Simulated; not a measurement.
# TiPd$_{3}$, a known structure type with other elements, at an estimated volume

```yaml
crystal:
  lattice:
    - [3.88907, 0.00000, 0.00000]
    - [0.00000, 3.88907, 0.00000]
    - [0.00000, 0.00000, 3.88907]
  atoms:
    - { symbol: Ti, position: [0.00000, 0.00000, 0.00000] }
    - { symbol: Pd, position: [0.00000, 0.50000, 0.50000] }
    - { symbol: Pd, position: [0.50000, 0.00000, 0.50000] }
    - { symbol: Pd, position: [0.50000, 0.50000, 0.00000] }
```

Level: PBE, no spin polarisation; 420 eV; 9×9×9 Γ-centred mesh; fermi-dirac occupations (width 0.1 eV); the program, fixed geometry.

Question: What do density and ELF say about some of the short contacts?

Answer: Ti–Pd at 2.75 Å: least valence density 0.25 e/Å³ and ELF 0.18 there. Pd–Pd at 2.75 Å: least valence density 0.32 e/Å³ and ELF 0.22 there. These are pseudo-fields; inside the PAW spheres they differ from the all-electron ones.

Question: Is it stable against the elements?

Answer: -0.64 eV an atom against the elements' usual phases (free molecules for gases, crystals otherwise, with no correction for O₂ or N₂), so it is bound against them; other compounds may still compete. Relaxing would lower it.

Question: Metal or insulator?

Answer: It is a metal, with about 0.56 states/eV a cell as the mean within 0.25 eV of the Fermi level, mostly Ti d (67 %) and Pd d (15 %).

Question: Is the cell too large or too small?

Answer: The pressure is 5.4 GPa (compression positive), so with the atoms held at these fractions the cell would first expand.

Question: Which element gives electrons and which takes them?

Answer: Bader charges in e: Ti +1.49, Pd -0.50. In the mean Ti gives up most and Pd takes most.

Origin: a known structure type with other elements, at an estimated volume, so it need not be a known compound.

Cost: the run behind this (4 atoms in its input) took 19 s on one thread (processor not recorded). The program was a development build.
